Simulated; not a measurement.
Method: DFT PBE, scalar-relativistic, plane waves, PAW. All cells share a 420 eV cutoff and Γ-centred k meshes spaced about 0.3 Å⁻¹ or finer (0.25 for metals, 2π included). No spin polarisation.

All energies are static (0 K, no zero-point motion).

Compare these two cells of Sb3Se2, each relaxed at this level.

A.

Space group R-3m:H (No. 166). a = 4.134 Å, b = 4.134 Å, c = 28.949 Å, α = 90.00°, β = 90.00°, γ = 120.00°
| atom | site | symmetry | x | y | z |
| --- | --- | --- | --- | --- | --- |
| Sb | 6c | 3m | 0.0000 | 0.0000 | 0.8049 |
| Sb | 3a | -3m | 0.0000 | 0.0000 | 0.0000 |
| Se | 6c | 3m | 0.6667 | 0.3333 | 0.7238 |

B.

Space group P-3m1 (No. 164). a = 4.076 Å, b = 4.076 Å, c = 10.093 Å, α = 90.00°, β = 90.00°, γ = 120.00°
| atom | site | symmetry | x | y | z |
| --- | --- | --- | --- | --- | --- |
| Sb | 1b | -3m. | 0.0000 | 0.0000 | 0.5000 |
| Sb | 2d | 3m. | 0.6667 | 0.3333 | 0.9161 |
| Se | 2d | 3m. | 0.6667 | 0.3333 | 0.3356 |

Question: Which is lower in energy, and by how much?

Answer: A is lower, by 25 meV/atom. A has the anti-tetradymite type, space group R-3m (No. 166), 28.6 Å³/atom and no gap on its mesh; B has space group P-3m1 (No. 164), 29.0 Å³/atom and no gap. Counting Se atoms around Sb (those within 1.25 times the shortest such distance or 1.15 times the sum of covalent radii, 1.27 where that leaves under three; a plus sign parts nearer from farther groups; the shortest distance is added where it exceeds 1.18 times the sum of covalent radii; a slash parts the counts of unlike sites), A has Sb 3 from 3.3 Å/6 and B has Sb 3+1 from 3.5 Å/6. A and B both hold Sb–Sb nets. Both come from trial cells of a structure search.

The k mesh leaves some 4 meV/atom of noise in the energy of each metallic cell. Spin–orbit coupling, which can matter for Sb, is left out. In R-3m, P-3m1 an odd number of electrons in the primitive cell allows no gap without spin; a larger cell or a magnetic state could open one. Cells relaxed within their symmetry can be saddle points.

Cost: of two of the runs behind this (PBE cell relaxation; inputs of 5 atoms), the shorter needed 88 s of wall time and the longer 3.3 min, on one thread of Intel Xeon 6975P-C (Granite Rapids). Launch command: `dft run input.yaml --threads 1 --pin off --max-ram 2560MiB --backend cpu --events-out ev --progress --plain --runs-dir out`. The hosts were shared with other jobs. The program was a development build.
